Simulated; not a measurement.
Computed with an electronic-structure code, DFT PBE, scalar-relativistic, plane waves, PAW. Settings: cutoff 420 eV, Γ-centred meshes spaced at most about 0.3 Å⁻¹, and about 0.25 Å⁻¹ or finer for metals (2π included), Gaussian smearing. No spin polarisation.

Each guess is relaxed in cell and atoms at zero pressure, on a coarse mesh first where it starts far from rest and then on a converged one. The steps can't lower the symmetry of the start, but it can rise. Energies are static (0 K, no zero-point motion).

Two unrelaxed guesses for Ga2SnO2:

A.

```xyz
5
Lattice="3.9458 0.0000 0.0000 -1.9729 3.4172 0.0000 0.0000 0.0000 5.4392" Properties=species:S:1:pos:R:3 pbc="T T T"
Ga    0.0000    2.2781    2.4259
Ga    1.9729    1.1390    3.0133
Sn    0.0000    0.0000    0.0000
O     0.0000    2.2781    1.2293
O     1.9729    1.1390    4.2099
```

B.

```xyz
10
Lattice="3.6005 0.0000 0.0000 -1.8002 3.1181 0.0000 0.0000 0.0000 13.2909" Properties=species:S:1:pos:R:3 pbc="T T T"
Ga    1.8003    1.0394    5.3599
Ga    1.8003    1.0394    1.2855
Ga    0.0000    2.0787   12.0054
Ga    0.0000    2.0787    7.9309
Sn    0.0000    0.0000    9.9682
Sn    0.0000    0.0000    3.3227
O     1.8003    1.0394    7.4388
O     1.8003    1.0394   12.4975
O     0.0000    2.0787    5.8521
O     0.0000    2.0787    0.7933
```

**Question.** Do they relax into the same structure? If not, which is lower?

**Answer.** No. B ends lower, by 162 meV/atom. A: P-3m1 at 14.7 Å³/atom → P-3m1 at 18.9 Å³/atom; B: P6_3/mmc at 14.9 Å³/atom → P6_3/mmc at 16.6 Å³/atom. Counting O atoms around Ga and Sn (those within 1.25 times the shortest such distance or 1.15 times the sum of covalent radii; the shortest distance is added where it is long for a bond), the end of A has Ga 1, Sn 6 from 2.5 Å and the end of B has Ga 3, Sn 6 from 3.7 Å. End of A. Conventional cell: a = 3.821 Å, c = 7.456 Å. Ga is surrounded by 1 O at 1.82 Å; around Sn lie 6 O at 2.53 Å; O is surrounded by 1 Ga at 1.82 Å and 3 Sn at 2.53 Å. End of B. Conventional cell: a = 3.174 Å, c = 19.060 Å. Ga has 3 O at 1.96 Å, 3 Sn at 3.17 Å and 6 Ga at 3.17 Å; Sn has 6 Ga at 3.17 Å and 6 Sn at 3.17 Å; O is surrounded by 3 Ga at 1.96 Å.

Ends held by symmetry can be saddle points. Weakly bound directions are ill-defined at this level, which has no dispersion term (P6_3/mmc), and this can change margins and order among such cells.
